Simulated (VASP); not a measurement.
# SnSe: surface energy

SnSe, slab, 14 atoms in the cell. PBE; PAW potentials Sn_d, Se (PBE set).

Crystal: SnSe, Fm-3m; Vacuum (Å): 20; k-point spacing in the plane (1/Å): 0.2; Face: (1 0 0); Atomic planes: 7; Starting cell: bulk cell relaxed first with the same functional.

## Input

INCAR.step1:
```
PREC = Accurate ; ENCUT = 430
EDIFF = 1E-7 ; ISMEAR = 0
SIGMA = 0.02 ; LREAL = F
LASPH = T ; ALGO = Normal
NELM = 120 ; LWAVE = F
LCHARG = F ; GGA = PE
KPAR = 8
```

INCAR.step2, as INCAR.step1 but for:
```
+ LVHAR = T
+ LVACPOTAV = T
+ LDIPOL = T
+ IDIPOL = 3
+ DIPOL = 0.5 0.5 0.5
```

KPOINTS.step1:
```
Automatic mesh
0
Gamma
  8 8 18
  0 0 0
```

KPOINTS.step2:
```
Automatic mesh
0
Gamma
  8 8 1
  0 0 0
```

POSCAR.step1:
```
SnSe
1.0
    4.2804041258      0.0000000000      0.0000000000
    0.0000000000      4.2804041258      0.0000000000
    2.1402020630      2.1402020630      3.0267027836
Sn Se
1 1
Direct
    0.0000000000      0.0000000000      0.0000000000
    0.5000000000      0.5000000000      0.0000000000
```

POSCAR.step2:
```
SnSe
1.0
    4.2804041258      0.0000000000      0.0000000000
    0.0000000000      4.2804041258      0.0000000000
    0.0000000000      0.0000000000     38.1602167019
Sn Se
7 7
Direct
    0.2500000000      0.2500000000      0.2620530192
    0.7500000000      0.7500000000      0.3413686795
    0.2500000000      0.2500000000      0.4206843397
    0.7500000000      0.7500000000      0.5000000000
    0.2500000001      0.2500000001      0.5793156603
    0.7500000001      0.7500000001      0.6586313205
    0.2500000001      0.2500000001      0.7379469808
    0.7500000000      0.7500000000      0.2620530192
    0.2500000000      0.2500000000      0.3413686795
    0.7500000000      0.7500000000      0.4206843397
    0.2500000000      0.2500000000      0.5000000000
    0.7500000001      0.7500000001      0.5793156603
    0.2500000001      0.2500000001      0.6586313205
    0.7500000001      0.7500000001      0.7379469808
```

Commands (each step's output is kept before the next begins):
```
cat potpaw_PBE.64/Sn_d/POTCAR potpaw_PBE.64/Se/POTCAR > POTCAR
cp INCAR.step1 INCAR
cp KPOINTS.step1 KPOINTS
cp POSCAR.step1 POSCAR
mpirun -np 8 vasp_std > vasp.out
rm WAVECAR CHG
cp INCAR.step2 INCAR
cp KPOINTS.step2 KPOINTS
cp POSCAR.step2 POSCAR
mpirun -np 8 vasp_std > vasp.out
```

## Result

- Surface energy, atoms not relaxed (J/m²): 0.22
- Work function, upper and lower face (eV): 3.97, 3.97

Work function: 3.97 eV on both faces.

Limits: The face is cut as in the bulk; no reconstruction is tried; the atoms keep their starting positions, so the number serves for convergence, not as the relaxed result; band edges are those on the mesh, and even and odd meshes hold different points.

VASP 6.6.1 took 300 s on 8 cores (Intel Xeon Platinum 8488C (Sapphire Rapids)), a shared host.
